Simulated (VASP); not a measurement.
**GaN: single point with r2SCAN**

GaN, a slab with vacuum:

```
Ga N
1.0
     3.31100    0.00000    0.00000
    -1.65550    2.86741    0.00000
     0.00000    0.00000   28.00000
Ga N
1 1
Direct
  0.33333 0.66667 0.50000
  0.66667 0.33333 0.50000
```

The cell was built by a generator and needn't be a form met in nature.

```json
{
 "Program": "VASP 6.6.1",
 "Task": "single point",
 "Functional": "r2SCAN",
 "Potentials or basis": "VASP PAW PBE potentials, release 64 (Ga_d, N)",
 "Cutoff": "520 eV",
 "k mesh": "9 × 9 × 1",
 "Occupations": "gaussian, width 0.02 eV",
 "Spin": "no spin polarisation"
}
```

```json
{"Band gap on the k mesh": "1.98 eV, indirect (least direct gap 2.42 eV)", "Ionisation potential of the upper face": "5.57 eV"}
```

Levels at points of the mesh, in eV from the valence-band top:
```csv
k point,band 7,band 8,band 9,band 10,band 11,band 12
"(0.00, 0.00, 0.00)",-2.35,-0.44,-0.44,1.98,5.29,5.53
```

Wall time 9.2 min on 1 thread of Intel(R) Xeon(R) Platinum 8259CL CPU @ 2.50GHz (Skylake/Cascade Lake) (shared host), peak memory 0.45 GiB.

Caveat: the PAW data sets were made with another functional, which shifts forces and pressure a little. r2SCAN opens gaps a little over a GGA but as a rule still falls short of measured ones.
